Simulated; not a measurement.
# MgO (Periclase, Fm-3m) under uniaxial strain along [110]

Wanted: the shifts of the zone-centre modes of MgO (Periclase, Fm-3m) with strain.

Program: an electronic-structure code. Level of theory: DFT PBEsol, scalar-relativistic, plane waves, PAW; PAW set soft_1. Results are calculated unless marked as measured.

The database entry behind the starting cell differs from later determinations by our own check (about 0.1 % long), so it need not match the best structure at ambient conditions.

**1. The structure**

Symmetry: Fm-3m, No. 225, cubic system. Conventional cell: a = 4.217 Å, b = 4.217 Å, c = 4.217 Å, α = 90.00°, β = 90.00°, γ = 90.00°. O has 6 Mg at 2.11 Å nearest. Nearest to Mg lie 6 O at 2.11 Å. Farther neighbours and most contacts between anions are not listed.

Coordinates:

```cif
data_structure
_symmetry_space_group_name_H-M 'Fm-3m'
_symmetry_Int_Tables_number 225
_cell_length_a 4.2170
_cell_length_b 4.2170
_cell_length_c 4.2170
_cell_angle_alpha 90.000
_cell_angle_beta 90.000
_cell_angle_gamma 90.000
_cell_volume 74.99
loop_
_atom_site_label
_atom_site_type_symbol
_atom_site_symmetry_multiplicity
_atom_site_Wyckoff_symbol
_atom_site_fract_x
_atom_site_fract_y
_atom_site_fract_z
_atom_site_occupancy
O1 O 4 b 0.50000 0.00000 0.00000 1
Mg1 Mg 4 a 0.00000 0.00000 0.00000 1
```

**2. Bringing the structure to rest**

Harmonic phonons are second derivatives at a point where the forces vanish, and they are wanted at zero stress, so atoms and cell are relaxed first.

input.yaml

```yaml
crystal:
  lattice:
    - [0.0, 2.1085, 2.1085]
    - [2.1085, 0.0, 2.1085]
    - [2.1085, 2.1085, 0.0]
  atoms:
    - { symbol: O, position: [0.5, 0.5, 0.5] }
    - { symbol: Mg, position: [0.0, 0.0, 0.0] }
kpoints:
  mp_grid: { grid: [10, 10, 10] }
hamiltonian:
  xc: pbesol
  pseudopotentials: { kind: paw, paw: { folder: soft_1 }, xc_functional: pbe }
scf:
  occupations: { method: gaussian, width: 0.02 }
output:
  forces: true
  stress: true
  eigenvalues: true
  write_density: true
  write_potential: true
  elf: true
  volumetric_format: npy
relax:
  adjacent_minimum: "off"
  f_tol: 0.005
  max_steps: 80
  cell: { stress_tol: 0.05 }
```

Run with:

```console
dft run input.yaml --threads 4 --pin off --max-ram 10240MiB --backend cpu --events-out ev --progress --plain --runs-dir out
```

Numbers of over 12 decimals in the logs are rounded to 6 here.

Output:

```text
Engine: dft, x86_64-unknown-linux-gnu
Pseudopotentials: kind: paw
Pseudopotential: O, paw, valence charge 6, recommended cutoff 420 eV (normal), soft_1/O.paw
Pseudopotential: Mg, paw, valence charge 10, recommended cutoff 420 eV (normal), soft_1/Mg.paw
Functional definition: PBEsol
  exchange = pbesol_x
  correlation = pbesol_c
Crystal: 2 atoms, lattice volume = 18.748 Å³
Basis set: ecut = 420 eV, 339 PW (Γ), exchange–correlation on 40×40×40 points (8 copies of the dense FFT grid, shifted against one another)
Bands: 12, of which v1, the nominal top of the filled ones, is band 8 counted from 1 (7 counted from 0)
Symmetry: 48 space group operations
Space group: Fm-3m (ITA 225), of the structure as read, at distance tolerance 2.7e-5 Å
k-points: 47 of 1000
Non-local potential: O, projectors of the file, l = 0: 2, l = 1: 2, l = 2: 1
Non-local potential: Mg, projectors of the file, l = 0: 3, l = 1: 2, l = 2: 1
PAW form: soft (Blöchl's): semilocal exchange-correlation on the pseudo side does not see the compensation charge
PAW frozen core: O, regenerated for the run's functional, and the local potential with it (the file was generated under x = pbe(κ = 0.804, μ = 0.219515), c = pbe(β = 0.066725))
PAW frozen core: Mg, regenerated for the run's functional, and the local potential with it (the file was generated under x = pbe(κ = 0.804, μ = 0.219515), c = pbe(β = 0.066725))
PAW one-centre angular grid: O, 110 points (default); XC on 64 Gauss nodes
PAW one-centre angular grid: Mg, 110 points (default); XC on 64 Gauss nodes
Initial density: superposition of atomic densities (chi_scale 0.1, normalization cell, long waves kept (reshape's long-wave potential 0.00 eV rms))
Initial wavefunctions: pseudopotential atomic-orbital guess
Functional: x = pbesol(κ = 0.804, μ = 0.123457), c = pbesol(β = 0.046)
SCF iter   1: F=—  HF=-2475.877999 eV  |F-HF|=—  |Δ(HF+E_count)|=         —  Δρ=7.13e-2  dr2=4.75e-1  ethr=3.10e-3  ⟨swp⟩=6.0  Hψ=3431  notcnv=0
preconditioner: auto → none  [insulator: Δε(μ)=4.249 eV  Ē_g=18.141 eV  σ=0.020 eV  W_gap=1.00  n_scr=8 (ndim 8)  ℏωp=24.3 eV  f_vac=0.000  D(μ)=0.00/eV (n_scr^D=0)  ε∞_Penn≈2.8]
SCF iter   2: F=—  HF=-2475.836635 eV  |F-HF|=—  |Δ(HF+E_count)|=   4.14e-2  Δρ=2.70e-2  dr2=7.78e-2  ethr=2.97e-3  ⟨swp⟩=2.7  Hψ=1238  notcnv=0
SCF iter   3: F=—  HF=-2475.871802 eV  |F-HF|=—  |Δ(HF+E_count)|=   3.52e-2  Δρ=5.01e-3  dr2=3.49e-3  ethr=4.86e-4  ⟨swp⟩=2.6  Hψ=1011  notcnv=0
SCF iter   4: F=—  HF=-2475.874229 eV  |F-HF|=—  |Δ(HF+E_count)|=   2.43e-3  Δρ=4.04e-4  dr2=1.94e-5  ethr=2.18e-5  ⟨swp⟩=2.2  Hψ=1068  notcnv=0
SCF iter   5: F=—  HF=-2475.874204 eV  |F-HF|=—  |Δ(HF+E_count)|=   2.52e-5  Δρ=9.90e-5  dr2=1.16e-6  ethr=1.21e-7  ⟨swp⟩=2.1  Hψ=936  notcnv=0
SCF iter   6: F=-2475.874204 eV  HF=-2475.874204 eV  |F-HF|=2.09e-9  |Δ(HF+E_count)|=   3.25e-7  Δρ=7.16e-6  dr2=2.28e-9  ethr=6.25e-10  ⟨swp⟩=9.6  Hψ=4101  notcnv=0
SCF 1 converged in 6 iterations: F = -2475.874204 eV  dr2 = 2.28e-9
  greatest PAW one-centre occupation: 1.000 electrons in one spin orbital (limit 2), on the Mg atom at site 1 (counted from 0), in its partial waves of l = 0
relax step   1: F+E_penalty+E_count = -2475.87420394 eV  Δ(F+E_penalty+E_count) = +0.000e0 eV  max|allowed force component| = 1.232e-29 eV/Å  Δτ_max = 0.0000 Å  P = -0.234 GPa  Ω = 18.748 Å³  (6 SCF iters, dr2 threshold 1.00e-7 eV, accepted)
Crystal: 2 atoms, lattice volume = 18.736 Å³
Initial density: handed on by an earlier stage of this run
Initial wavefunctions: those handed on with the density
iter 1 solved again at ethr=4.08e-9 eV; its pass at ethr=3.10e-3 eV (dr2=6.52e-7 eV) is discarded
SCF iter   1: F=—  HF=-2475.874266 eV  |F-HF|=—  |Δ(HF+E_count)|=         —  Δρ=6.86e-5  dr2=6.04e-7  ethr=4.08e-9  ⟨swp⟩=2.2  Hψ=3932  notcnv=0
preconditioner: auto → none  [insulator: Δε(μ)=4.613 eV  Ē_g=18.362 eV  σ=0.020 eV  W_gap=1.00  n_scr=8 (ndim 8)  ℏωp=24.3 eV  f_vac=0.000  D(μ)=0.00/eV (n_scr^D=0)  ε∞_Penn≈2.7]
iter 2 did not close the SCF: its close was put off for the readings that it lacked (scf_convergence_deferred on its scf_iter line)
SCF iter   2: F=-2475.874246 eV  HF=-2475.874246 eV  |F-HF|=2.07e-8  |Δ(HF+E_count)|=   1.93e-5  Δρ=2.33e-5  dr2=6.73e-8  ethr=3.78e-9  ⟨swp⟩=2.5  Hψ=799  notcnv=0
iter 3 did not close the SCF: its close was put off for the readings that it lacked (scf_convergence_deferred on its scf_iter line)
SCF iter   3: F=-2475.874246 eV  HF=-2475.874246 eV  |F-HF|=6.14e-10  |Δ(HF+E_count)|=   1.37e-9  Δρ=4.00e-6  dr2=1.64e-9  ethr=4.21e-10  ⟨swp⟩=2.1  Hψ=714  notcnv=0
iter 4 did not close the SCF: its close was put off for the readings that it lacked (scf_convergence_deferred on its scf_iter line)
SCF iter   4: F=-2475.874246 eV  HF=-2475.874246 eV  |F-HF|=6.82e-12  |Δ(HF+E_count)|=  8.29e-10  Δρ=3.47e-7  dr2=2.13e-11  ethr=1.03e-11  ⟨swp⟩=2.3  Hψ=748  notcnv=0
iter 5 did not close the SCF: its close was put off for the readings that it lacked (scf_convergence_deferred on its scf_iter line)
SCF iter   5: F=-2475.874246 eV  HF=-2475.874246 eV  |F-HF|=1.36e-12  |Δ(HF+E_count)|=  1.82e-12  Δρ=1.04e-7  dr2=6.24e-13  ethr=1.00e-12  ⟨swp⟩=1.0  Hψ=564  notcnv=0
SCF iter   6: F=-2475.874246 eV  HF=-2475.874246 eV  |F-HF|=0.00e0  |Δ(HF+E_count)|=  9.09e-13  Δρ=6.66e-9  dr2=3.26e-15  ethr=1.00e-12  ⟨swp⟩=3.6  Hψ=2133  notcnv=0
SCF 2 converged in 6 iterations: F = -2475.874246 eV  dr2 = 3.26e-15
relax step   2: F+E_penalty+E_count = -2475.87424650 eV  Δ(F+E_penalty+E_count) = -4.256e-5 eV  max|allowed force component| = 3.813e-30 eV/Å  Δτ_max = 0.0000 Å  P = -0.133 GPa  Ω = 18.736 Å³  energy of the carried Pulay correction = +2.916e-5 eV  (6 SCF iters, dr2 threshold 1.37e-7 eV, accepted)
Crystal: 2 atoms, lattice volume = 18.721 Å³
iter 1 solved again at ethr=6.92e-9 eV; its pass at ethr=3.10e-3 eV (dr2=1.11e-6 eV) is discarded
SCF iter   1: F=—  HF=-2475.874311 eV  |F-HF|=—  |Δ(HF+E_count)|=         —  Δρ=8.79e-5  dr2=1.05e-6  ethr=6.92e-9  ⟨swp⟩=2.2  Hψ=3933  notcnv=0
preconditioner: auto → none  [insulator: Δε(μ)=4.621 eV  Ē_g=18.371 eV  σ=0.020 eV  W_gap=1.00  n_scr=8 (ndim 8)  ℏωp=24.3 eV  f_vac=0.000  D(μ)=0.00/eV (n_scr^D=0)  ε∞_Penn≈2.7]
SCF iter   2: F=—  HF=-2475.874291 eV  |F-HF|=—  |Δ(HF+E_count)|=   1.95e-5  Δρ=2.94e-5  dr2=1.19e-7  ethr=6.53e-9  ⟨swp⟩=2.7  Hψ=850  notcnv=0
iter 3 did not close the SCF: its close was put off for the readings that it lacked (scf_convergence_deferred on its scf_iter line)
SCF iter   3: F=-2475.874291 eV  HF=-2475.874291 eV  |F-HF|=9.40e-10  |Δ(HF+E_count)|=  6.36e-10  Δρ=5.41e-6  dr2=3.07e-9  ethr=7.43e-10  ⟨swp⟩=2.1  Hψ=704  notcnv=0
iter 4 did not close the SCF: its close was put off for the readings that it lacked (scf_convergence_deferred on its scf_iter line)
SCF iter   4: F=-2475.874291 eV  HF=-2475.874291 eV  |F-HF|=2.73e-12  |Δ(HF+E_count)|=   1.41e-9  Δρ=3.91e-7  dr2=2.02e-11  ethr=1.92e-11  ⟨swp⟩=2.3  Hψ=720  notcnv=0
iter 5 did not close the SCF: its close was put off for the readings that it lacked (scf_convergence_deferred on its scf_iter line)
SCF iter   5: F=-2475.874291 eV  HF=-2475.874291 eV  |F-HF|=4.55e-13  |Δ(HF+E_count)|=  4.09e-12  Δρ=3.79e-8  dr2=1.33e-13  ethr=1.00e-12  ⟨swp⟩=1.1  Hψ=568  notcnv=0
SCF iter   6: F=-2475.874291 eV  HF=-2475.874291 eV  |F-HF|=4.55e-13  |Δ(HF+E_count)|=  4.55e-13  Δρ=1.31e-8  dr2=1.42e-14  ethr=1.00e-12  ⟨swp⟩=3.5  Hψ=2109  notcnv=0
SCF 3 converged in 6 iterations: F = -2475.874291 eV  dr2 = 1.42e-14
relax step   3: F+E_penalty+E_count = -2475.87429139 eV  Δ(F+E_penalty+E_count) = -4.489e-5 eV  max|allowed force component| = 6.492e-30 eV/Å  Δτ_max = 0.0000 Å  P = +0.000 GPa  Ω = 18.721 Å³  energy of the carried Pulay correction = +6.765e-5 eV  (6 SCF iters, accepted)
Initial wavefunctions: pseudopotential atomic-orbital guess (no wavefunctions were taken with the density)
iter 1 solved again at ethr=1.16e-7 eV; its pass at ethr=3.10e-3 eV (dr2=1.86e-5 eV) is discarded
SCF iter   1: F=—  HF=-2475.874221 eV  |F-HF|=—  |Δ(HF+E_count)|=         —  Δρ=1.36e-5  dr2=4.84e-9  ethr=1.16e-7  ⟨swp⟩=3.4  Hψ=5121  notcnv=0
eigensolver tolerance schedule: the retry pair's looser diagonalisation over-reported the residual by 3833.60 of it (diagonalisation noise at 0.17 of the residual, at the tolerance the schedule requests for it); recorded, not acted on — ethr = c·dr2/N_el stays at c = 1.0e-1
preconditioner: auto → none  [insulator: Δε(μ)=4.620 eV  Ē_g=18.371 eV  σ=0.020 eV  W_gap=1.00  n_scr=8 (ndim 8)  ℏωp=24.3 eV  f_vac=0.000  D(μ)=0.00/eV (n_scr^D=0)  ε∞_Penn≈2.7]
SCF iter   2: F=—  HF=-2475.874201 eV  |F-HF|=—  |Δ(HF+E_count)|=   1.98e-5  Δρ=6.46e-6  dr2=9.36e-10  ethr=3.02e-11  ⟨swp⟩=2.8  Hψ=1078  notcnv=0
SCF iter   3: F=—  HF=-2475.874201 eV  |F-HF|=—  |Δ(HF+E_count)|=   1.68e-9  Δρ=9.83e-7  dr2=2.42e-11  ethr=5.85e-12  ⟨swp⟩=2.0  Hψ=752  notcnv=0
iter 4 did not close the SCF: its close was put off for the readings that it lacked (scf_convergence_deferred on its scf_iter line)
SCF iter   4: F=-2475.874201 eV  HF=-2475.874201 eV  |F-HF|=2.27e-12  |Δ(HF+E_count)|=  4.23e-11  Δρ=1.27e-7  dr2=4.47e-13  ethr=1.00e-12  ⟨swp⟩=1.6  Hψ=642  notcnv=0
iter 5 did not close the SCF: its close was put off for the readings that it lacked (scf_convergence_deferred on its scf_iter line)
SCF iter   5: F=-2475.874201 eV  HF=-2475.874201 eV  |F-HF|=0.00e0  |Δ(HF+E_count)|=  1.36e-12  Δρ=4.64e-8  dr2=6.64e-14  ethr=1.00e-12  ⟨swp⟩=1.0  Hψ=564  notcnv=0
iter 6 did not close the SCF: its close was put off for the readings that it lacked (scf_convergence_deferred on its scf_iter line)
SCF iter   6: F=-2475.874201 eV  HF=-2475.874201 eV  |F-HF|=0.00e0  |Δ(HF+E_count)|=    0.00e0  Δρ=5.05e-9  dr2=1.54e-15  ethr=1.00e-12  ⟨swp⟩=1.0  Hψ=564  notcnv=0
iter 7 did not close the SCF: its close was put off for the readings that it lacked (scf_convergence_deferred on its scf_iter line)
SCF iter   7: F=-2475.874201 eV  HF=-2475.874201 eV  |F-HF|=0.00e0  |Δ(HF+E_count)|=  9.09e-13  Δρ=2.59e-10  dr2=4.73e-18  ethr=1.00e-12  ⟨swp⟩=1.0  Hψ=564  notcnv=0
SCF iter   8: F=-2475.874201 eV  HF=-2475.874201 eV  |F-HF|=0.00e0  |Δ(HF+E_count)|=    0.00e0  Δρ=3.34e-10  dr2=7.02e-18  ethr=1.00e-12  ⟨swp⟩=2.0  Hψ=1560  notcnv=0
SCF 4 converged in 8 iterations: F = -2475.874201 eV  dr2 = 7.02e-18
relax step   4: F+E_penalty+E_count = -2475.87420073 eV  Δ(F+E_penalty+E_count) = +9.065e-5 eV  max|allowed force component| = 6.451e-30 eV/Å  Δτ_max = 0.0000 Å  P = -0.008 GPa  Ω = 18.721 Å³  stress off target by 8.06e-3 GPa  SCF on the basis re-selected at this cell (its energy is not comparable with the rows above)  (8 SCF iters)
basis re-selected at this cell: Δ(F+E_penalty+E_count) = +9.065e-5 eV, ΔP = -0.008 GPa vs the last step (what re-selecting the basis moved, of the pressure what is left beyond the Pulay correction that the steps carried, after the strain that the cell walked since its last selection, with what the two solves' SCF thresholds leave and, on support functions, any second-order correction that the steps lacked; it is no m [...]
SCF converged after 8 iterations
Free energy (F): -2475.874201 eV
Harris-Foulkes:  -2475.874201 eV  (|F-HF|=0.00e0)
Internal energy: -2475.874201 eV  (E = F + TS)
E sigma→0 (E₀):  -2475.874201 eV
Fermi energy:    10.218994 eV
--- Per-component energies (eV) ---
  E_band       = -293.710498
  E_kinetic    = 242.684174
  E_local      = -1692.758962  (includes V_loc(G=0)·N_el)
  E_nonlocal   = 247.638913
  E_hartree    = 560.583728
  E_xc         = -99.357432
  E_vxc        = -127.982448  (∫ρ·V_xc dr)
  E_paw        = -446.281283  (= ΣΔE_a)
  E_vpaw       = -84.460363  (= ΣTr[D̂ρ^β])
  E_aug_tail   = 0.000732  (compensation charges beyond the density's cutoff)
  E_ewald      = -1288.478221
  E_core_change = 0.094150  (= ΣΔE_core)
  E_smearing   = -0.000000  (= −TS)
  E_closure    = -0.000000  (closes the sum)
  Σ components = -2475.874201   (vs F -2475.874201, Δ=0.00e0)
--- Forces (eV/Å), atoms counted from 1 ---
  atom   1  O      0.00000000    -0.00000000    -0.00000000
  atom   2  Mg    -0.00000000     0.00000000     0.00000000
  max |Σ_I F_I| component: 1.23e-29 eV/Å
--- Stress (GPa, compression-positive) ---
       -0.008064      -0.000000      -0.000000
       -0.000000      -0.008064      -0.000000
       -0.000000      -0.000000      -0.008064
  P = ⅓ Tr σ = -0.0081 GPa (-0.081 kbar)
--- Band table (eV; the first three rows and the last of 47) ---
  k-point 0: bands = [... 4 lower, -9.2709, 7.9088, 7.9088, 7.9088, 12.5291, 23.5484, 23.5484, 23.5484]
  k-point 1: bands = [... 4 lower, -9.1599, 7.2477, 7.8411, 7.8411, 13.1625, 22.2774, 23.7860, 23.7860]
  k-point 2: bands = [... 4 lower, -8.8550, 5.9154, 7.6697, 7.6697, 14.3548, 20.7658, 24.2699, 24.2699]
  k-point 46: bands = [... 4 lower, -7.6442, 4.5521, 5.3632, 6.1644, 18.7521, 19.6342, 19.9395, 23.6952]
--- Relaxed structure (3 steps of the walk, 3 accepted, 1 SCFs on fresh bases) ---
  F+E_penalty+E_count = -2475.87420073 eV   max|allowed force component| = 6.451e-30 eV/Å   (the final SCF, on the basis selected at the relaxed cell)
  cell:  # Å, volume = 18.7207 Å³
    - [0, 2.107483, 2.107483]
    - [2.107483, 0, 2.107483]
    - [2.107483, 2.107483, 0]
  atoms:
    - { symbol: O, position: [0.5, 0.5, 0.5] }
    - { symbol: Mg, position: [0, 0, 0] }
```

Run time: 14 s. Hardware: 4 threads of Intel Xeon at 2.50GHz (Skylake/Cascade Lake), shared host; peak memory 0.3 GiB.

Little changed from the start: no atom moved by 0.005 Å and no cell edge by 0.1 %.

This step gave:

| Property | Result |
| --- | --- |
| pressure | -0.008064 GPa |
| gap on the k-mesh | 4.620 eV |
| volume per atom | 9.360 Å³ |

ELF in the ac plane of the conventional cell at fractional y = 0.000, with atoms of O and Mg within 0.2 Å of it. It is the smooth field of the valence electrons, not physical close to the nuclei.

Ten even steps from '0' (0.06) to '9' (0.80), each cell a mean:
```
23128976995022
21016999984002
10003688751000
65310122210145
99730011001589
89950132202799
48961221212896
69950222312897
99840022101699
87510001000368
22101456531012
10015899973001
22027998995013
12128964896122
```
Columns run along a (4.2 Å), rows up along c (4.2 Å), edges of the conventional cell, whose origin can differ from the input's. Atoms in or near the plane, at fractional coordinates: O at (0.50, 0.00), O at (0.00, 0.50), Mg at (0.00, 0.00), Mg at (0.50, 0.50).

Valence density in the ac plane of the conventional cell at fractional y = 0.000, with atoms of O and Mg within 0.2 Å of it. It is the smooth field of the valence electrons, not physical close to the nuclei.

Ten steps, logarithmic in the rise over the least value, from '_' (0 e/Å³) to '@' (26 e/Å³), each cell a mean:
```
@@##::__::==**##++--....++%%
++--____..--==++==::____..++
..________..::::::..______..
....__________..__________..
==--..______::--..____..::--
**++--..__--##%%**..__::==++
##**==....++@@@@%%--..::++##
##++--....++%%@@##::__::==**
++==::____..++++--____..--==
::::..______....________..::
..__________......__________
--..____..::--==--..______::
%%**..__::==++**++--..__--##
@@%%--..::++####**==....++@@
```
Columns run along a (4.2 Å), rows up along c (4.2 Å), edges of the conventional cell, whose origin can differ from the input's. Atoms in or near the plane, at fractional coordinates: O at (0.50, 0.00), O at (0.00, 0.50), Mg at (0.00, 0.00), Mg at (0.50, 0.50).

Electrostatic potential energy in the ac plane of the conventional cell at fractional y = 0.000, with atoms of O and Mg within 0.2 Å of it. With pseudopotentials it is smooth inside the atoms' cores, unlike the true potential.

Ten even steps from '0' (-76 eV) to '9' (11 eV), each cell a mean:
```
02799754589850
46899976899975
89999999999998
99999999999999
89999876799998
56999621479985
45898400169964
45898500279975
68999754689997
99999988999999
99999999999999
67999988999987
14799855699962
01699644589840
```
Columns run along a (4.2 Å; values clipped at the 3rd and 97th percentile), rows up along c (4.2 Å), edges of the conventional cell, whose origin can differ from the input's. Atoms in or near the plane, at fractional coordinates: O at (0.50, 0.00), O at (0.00, 0.50), Mg at (0.00, 0.00), Mg at (0.50, 0.50).

In this step the volume went from 9.37 to 9.36 Å³/atom.

**3. Tight relaxation**

Phonons need small forces and stress, so the relaxation is finished with tight tolerances on 12×12×12 k points.

input.yaml

```yaml
crystal:
  lattice:
    - [0.0, 2.1074832141, 2.1074832141]
    - [2.1074832141, 0.0, 2.1074832141]
    - [2.1074832141, 2.1074832141, 0.0]
  atoms:
    - { symbol: O, position: [0.5, 0.5, 0.5] }
    - { symbol: Mg, position: [0.0, 0.0, 0.0] }
kpoints:
  mp_grid: { grid: [12, 12, 12] }
hamiltonian:
  xc: pbesol
  pseudopotentials: { kind: paw, paw: { folder: soft_1 }, xc_functional: pbe }
scf:
  occupations: { method: fixed }
output:
  forces: true
  stress: true
  eigenvalues: true
relax:
  adjacent_minimum: "off"
  f_tol: 0.001
  max_steps: 60
  cell: { stress_tol: 0.01 }
```

Output:

```text
[...]
Crystal: 2 atoms, lattice volume = 18.721 Å³
Basis set: ecut = 420 eV, 339 PW (Γ), exchange–correlation on 40×40×40 points (8 copies of the dense FFT grid, shifted against one another)
Bands: 12, of which v1, the nominal top of the filled ones, is band 8 counted from 1 (7 counted from 0)
Symmetry: 48 space group operations
[...]
k-points: 72 of 1728
[...]
k-point 71: bands = [... 4 lower, -7.6378, 4.9361, 4.9361, 6.1251, 19.3973, 19.3973, 19.9585, 23.2874]
--- Relaxed structure (1 steps of the walk, 1 accepted, 1 SCFs on fresh bases) ---
[...]
cell:  # Å, volume = 18.7207 Å³
    - [0.0, 2.1074832141, 2.1074832141]
    - [2.1074832141, 0.0, 2.1074832141]
    - [2.1074832141, 2.1074832141, 0.0]
  atoms:
    - { symbol: O, position: [0.5, 0.5, 0.5] }
    - { symbol: Mg, position: [0.0, 0.0, 0.0] }
[key lines of the parts left out:]
SCF converged after 6 iterations
Free energy (F): -2475.874240 eV
Fermi energy:    7.908775 eV
P = ⅓ Tr σ = -0.0054 GPa (-0.054 kbar)
```

It took 9 s on 4 threads; peak memory 0.3 GiB.

Little changed from the start: no atom moved by 0.005 Å and no cell edge by 0.1 %.

This step gave:

```
pressure : -0.005361 GPa
```

The forces vanish by symmetry and the pressure is -0.005 GPa, within the tolerances set. The cell now holds 9.36 Å³/atom.

[end of part 1 of 3]

[Logs are printed without paths, hosts, clocks, repeated set-up lines and the standing remarks that a program may print on its own settings, such as how far it seeks lower states.]

[Hosts, paths, dates, database ids (printed as entryN), source tags and the programs' standing remarks are cut or masked in the printed files.]
